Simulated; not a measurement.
## AlC3 on several prototypes: a ranking of structure types by relaxed energy

Computed with an electronic-structure code, Python API.

Script `prototypes_alc3.py`:
```python
# -*- coding: utf-8 -*-
"""Structural preference of AlC3 among simple prototypes."""

import warnings

import dft as az
import numpy as np
import spglib


def reo3(a_site, b_site, a):
    return (
        az.Lattice.cubic(a)
        .space_group(221)
        .atom(a_site, (0, 0, 0))
        .atom(b_site, (0.5, 0, 0))
    )


def fe3al(A, B, a):
    return (
        az.Lattice.fcc(a)
        .space_group(225)
        .atom(A, (0, 0, 0))
        .atom(B, (0.5, 0.5, 0.5))
        .atom(B, (0.25, 0.25, 0.25))
        .primitive()
    )


def cu3au(A, B, a):
    return (
        az.Lattice.cubic(a)
        .space_group(221)
        .atom(A, (0, 0, 0))
        .atom(B, (0, 0.5, 0.5))
    )


def compute(name, crystal):
    calc = (
        crystal.calculation()
        .functional("pbe")
        .basis(530)
        .scf(extra_bands=2)
        .kpoints(spacing=0.26)
        .occupations("fermi_dirac", width=0.05)
        .stress()
        .band_table()
    )
    calc = calc.relax(force_tolerance=0.01, max_steps=40, cell=True)
    return calc.run(threads=1, pin="off")

def relaxed_twice(name, crystal):
    # the second pass draws mesh and plane waves anew for the relaxed cell
    first = compute(name, crystal)
    again = az.Crystal(lattice=az.Lattice.of(first.lattice.cell_ang))
    for site in first.report["lattice"]["sites"]:
        again = again.atom(site["symbol"], site["position_frac"])
    return compute(name, again)


def volume_per_atom(outcome):
    return abs(np.linalg.det(outcome.lattice.cell_ang)) / len(outcome.lattice.sites)


def pressure_gpa(outcome):
    return float(np.trace(outcome.report["stress_gpa"]) / 3)


def space_group(outcome):
    sites = outcome.report["lattice"]["sites"]
    kinds = sorted({site["symbol"] for site in sites})
    cell = (outcome.lattice.cell_ang, [site["position_frac"] for site in sites], [kinds.index(site["symbol"]) for site in sites])
    return spglib.get_spacegroup(cell, symprec=0.01)


def main():
    # a is a first guess in angstrom
    warnings.simplefilter("ignore", az.DeckWarning)

    phases = {}
    phases["ReO3"] = reo3("Al", "C", 3.5)
    phases["Fe3Al"] = fe3al("Al", "C", 5.09)
    phases["Cu3Au"] = cu3au("Al", "C", 3.21)

    done = {name: relaxed_twice(name, crystal) for name, crystal in phases.items()}

    energy = {name: o.report["energy_sigma0_ev"] / len(o.lattice.sites) for name, o in done.items()}
    lowest = min(energy.values())
    rows = [(name, len(o.lattice.sites), 1000 * (energy[name] - lowest), volume_per_atom(o), pressure_gpa(o), space_group(o)) for name, o in done.items()]
    rows.sort(key=lambda row: row[2])
    print("     phase       atoms  dE (meV/atom)  V (A^3/atom)     P (GPa)  space group")
    for row in rows:
        print(f"{str(row[0]):>10}  {row[1]:10d}  {row[2]:13.1f}  {row[3]:12.3f}  {row[4]:10.2f}  {str(row[5]):>11}")


if __name__ == "__main__":
    main()
```

```console
$ python prototypes_alc3.py
     phase       atoms  dE (meV/atom)  V (A^3/atom)     P (GPa)  space group
     Cu3Au           4            0.0         8.271        0.04  Pm-3m (221)
     Fe3Al           4          140.0         8.701        0.00  Fm-3m (225)
      ReO3           4          487.0        15.227        0.01  Pm-3m (221)
```

Caveats:
- The settings weren't tested for convergence.
- For the metals among these phases the mesh is modest: differences between phases can be off by up to 40 meV an atom.
- Pressure is positive in compression.
- The cells are built on prototypes, so most aren't the phase found in nature. Rows bear the name of their start, and a relaxation keeps or raises the symmetry. Differences under about 40 meV an atom lie within the error of mesh and functional.
- Run time: 28 s on 1 thread of Arm Neoverse V2, on a shared host, peak memory 0.4 GiB.
